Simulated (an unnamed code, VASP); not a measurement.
Two plane-wave programs on Cu4O

```
Cu O
1.0
     4.97787    0.00000    0.00000
    -2.48893    4.31096    0.00000
     0.00000    0.00000    3.55991
Cu O
4 1
Direct
  0.00000 0.00000 0.00000
  0.50000 0.00000 0.00000
  0.00000 0.50000 0.00000
  0.50000 0.50000 0.00000
  0.00000 0.00000 0.50000
```

Alike in both runs: functional PBE; k mesh 6 × 6 × 6; occupations gaussian, width 0.1 eV; no spin polarisation.

The unnamed code relaxed the structure, and its values are those at the end. VASP's run is a single point on that final structure, the one shown.

|  | VASP | unnamed code |
| --- | --- | --- |
| version | VASP 6.6.1 | unnamed code |
| potentials or method | VASP PAW PBE potentials, release 64 (Cu, O) | scalar-relativistic, plane waves, PAW |
| plane-wave cutoff (eV) | 520 | 420 |
| valence electrons in the cell | 50 | 82 |

|  | VASP | unnamed code | unnamed code less VASP |
| --- | --- | --- | --- |
| gap on the k mesh at the Fermi level (eV) | none | none | - |
| pressure (GPa) | 0.4 | 0.1 | -0.37 |

A gap of «none» marks a metal or a gap that the smearing closes. The two sets of potentials don't hold the same shells in valence.

Caveats: the run has no spin polarisation; semilocal functionals often make such compounds metallic where correlation or magnetic order opens a gap, which also shifts bond lengths.

Cost of the runs:

- unnamed code: 16 s of wall time on 1 thread of an Intel Xeon 6975P-C (Granite Rapids), started by `dft run input.yaml --threads 1 --pin off --max-ram 2560MiB --backend cpu --events-out ev --progress --plain --runs-dir out`.

Each run was timed once on a host shared with other jobs, which can slow it. The unnamed code's time covers its whole relaxation, of 4 steps. The unnamed code was a development build. These times show the scale of the cost.
